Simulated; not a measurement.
## Relaxing Ti2P

Level of theory: DFT PBE, scalar-relativistic, plane waves, PAW. Cutoff 420 eV, Γ-centred k mesh, Gaussian smearing, no spin polarisation in the final step.

Ti2P was placed on the tetragonal zirconia structure type (P4_2/nmc, No. 137), with P in place of Zr, Ti in place of O, at a guessed volume.

```
Ti P
1.0
     3.98887    0.00000    0.00000
     0.00000    3.98887    0.00000
     0.00000    0.00000    5.74244
Ti P
4 2
Direct
  0.00000 0.50000 0.20300
  0.00000 0.50000 0.70300
  0.50000 0.00000 0.29700
  0.50000 0.00000 0.79700
  0.00000 0.00000 0.00000
  0.50000 0.50000 0.50000
```

Cell and atoms relax at zero pressure; the relaxation can't lower the symmetry of the start. After a coarse first stage the cell is made exact in the group found at 0.06 Å.

Formation energies are uncorrected and refer to the elements' standard structures at the same level.

**Question.** What does it relax into?

**Answer.** It ends in Fm-3m (No. 225). The result has the fluorite structure. Conventional cell: a = 5.811 Å. Around Ti lie 4 P at 2.52 Å and 6 Ti at 2.91 Å; P has 8 Ti at 2.52 Å.

```cif
data_structure
_symmetry_space_group_name_H-M 'Fm-3m'
_symmetry_Int_Tables_number 225
_cell_length_a 5.8106
_cell_length_b 5.8106
_cell_length_c 5.8106
_cell_angle_alpha 90.000
_cell_angle_beta 90.000
_cell_angle_gamma 90.000
_cell_volume 196.18
loop_
_atom_site_label
_atom_site_type_symbol
_atom_site_symmetry_multiplicity
_atom_site_Wyckoff_symbol
_atom_site_fract_x
_atom_site_fract_y
_atom_site_fract_z
_atom_site_occupancy
Ti1 Ti 8 c 0.25000 0.25000 0.75000 1
P1 P 4 a 0.00000 0.00000 0.00000 1
```

**Question.** What are its volume, energy, density and gap?

**Answer.** The volume per atom is 16.35 Å³. The density is 4.29 g/cm³, the energy over the elements is -0.81 eV/atom and the gap on the 14×14×14 mesh is 0 eV (a metal).

The final run used a 14×14×14 mesh on its 3-atom cell and 0.10 eV smearing. The k mesh leaves about 4 meV/atom of noise in metals. Symmetry constrained the relaxation, so the result can be a saddle point. The steps took about 50 core-seconds in all.

Cost: 3 runs of about 0.91 core-minutes in all, on Arm Neoverse V1 (shared hosts).